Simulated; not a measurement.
Level of theory: DFT PBE, scalar-relativistic, plane waves, PAW. Settings: cutoff 420 eV, Γ-centred meshes spaced at most about 0.3 Å⁻¹, and about 0.25 Å⁻¹ or finer for metals (2π included), Gaussian smearing. No spin polarisation.

Each guess is relaxed in cell and atoms at zero pressure, on a coarse mesh first where it starts far from rest and then on a converged one. The steps can't lower the symmetry of the start, but it can rise. Energies are static (0 K, no zero-point motion).

Two unrelaxed guesses for RbAl2:

A.

```
CELL_PARAMETERS angstrom
3.30681 0.00000 0.00000
-1.65340 2.86378 0.00000
0.00000 0.00000 7.90357
ATOMIC_POSITIONS crystal
Rb 0.00000 0.00000 0.00000
Al 0.33333 0.66667 0.68361
Al 0.66667 0.33333 0.31639
```

B.

```
CELL_PARAMETERS angstrom
0.00000 4.08912 4.08912
4.08912 0.00000 4.08912
4.08912 4.08912 0.00000
ATOMIC_POSITIONS crystal
Rb 0.50000 0.50000 0.50000
Rb 0.75000 0.75000 0.75000
Al 0.12500 0.12500 0.12500
Al 0.62500 0.12500 0.12500
Al 0.12500 0.12500 0.62500
Al 0.12500 0.62500 0.12500
```

Question: Where do they end, and which end is lower?

Answer: B ends lower, by 198 meV/atom. A: P-3m1 at 24.9 Å³/atom → P-3m1 at 27.6 Å³/atom; B: Fd-3m at 22.8 Å³/atom → Fd-3m (cubic Laves (C15) type) at 26.9 Å³/atom. Counting all near atoms (those within 1.25 times the shortest distance at each site; a plus sign parts nearer from farther groups), the end of A has Rb 12, Al 3+6 and the end of B has Rb 16, Al 6+6. End of A. Conventional cell: a = 3.393 Å, c = 8.293 Å. Around Rb lie 6 Rb at 3.39 Å and 6 Al at 3.69 Å; Al has 3 Al at 2.83 Å, 6 Al at 3.39 Å and 3 Rb at 3.69 Å. End of B. Conventional cell: a = 8.642 Å. Around Rb lie 12 Al at 3.58 Å and 4 Rb at 3.74 Å; around Al lie 6 Al at 3.06 Å and 6 Rb at 3.58 Å.

Ends held by symmetry can be saddle points. Neither end is the lowest form computed: that has the AlB2 type, space group P6/mmm (No. 191) and lies 44 meV/atom below the better end. Even the lowest of the cells shown lies +0.31 eV/atom against the elements. Some structure types and database cells were kept out of the candidates from the start, so a known form may be missing.
